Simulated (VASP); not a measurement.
# Pd: an input that fails (molecular dynamics with a thermostat)

Pd, Fm-3m (no. 225), 12 atoms in the cell.

INCAR:
```
SYSTEM = Pd
GGA = PE
PREC = Normal
ENCUT = 250
EDIFF = 1E-5
NELMIN = 4
NELM = 60
ALGO = Fast
LREAL = Auto
LASPH = .TRUE.
ISMEAR = -1
SIGMA = 0.103
ISYM = 0
LWAVE = .FALSE.
LCHARG = .FALSE.
IBRION = 0
NSW = 71
POTIM = 4.0
TEBEG = 1200
TEEND = 1200
ISIF = 2
RANDOM_SEED = 388088 0 0
MDALGO = 7
KPAR = 8
```

KPOINTS:
```
k-points
0
Gamma
  3 3 2
```

POSCAR:
```
Pd
1.0
    0.0000000000      3.8930000000      3.8930000000
    3.8930000000      0.0000000000      3.8930000000
    5.8395000000      5.8395000000      0.0000000000
Pd
12
Direct
    0.0000000000      0.0000000000      0.0000000000
    0.0000000000      0.0000000000      0.3333333333
    0.0000000000      0.0000000000      0.6666666667
    0.0000000000      0.5000000000      0.0000000000
    0.0000000000      0.5000000000      0.3333333333
    0.0000000000      0.5000000000      0.6666666667
    0.5000000000      0.0000000000      0.0000000000
    0.5000000000      0.0000000000      0.3333333333
    0.5000000000      0.0000000000      0.6666666667
    0.5000000000      0.5000000000      0.0000000000
    0.5000000000      0.5000000000      0.3333333333
    0.5000000000      0.5000000000      0.6666666667
```

Commands:
```
cat potpaw_PBE.64/Pd/POTCAR > POTCAR
mpirun -np 8 vasp_std > vasp.out
```

VASP stops with:
```
invalid value of MDALGO: ---->  I REFUSE TO CONTINUE WITH THIS SICK JOB ... BYE!!! <----
```

Cause: unknown MDALGO.

Timing: the VASP run behind this (12 atoms in its input) lasted 6.6 s of wall time on 8 MPI ranks of Intel Xeon Platinum 8488C (Sapphire Rapids). The host was shared with other jobs.
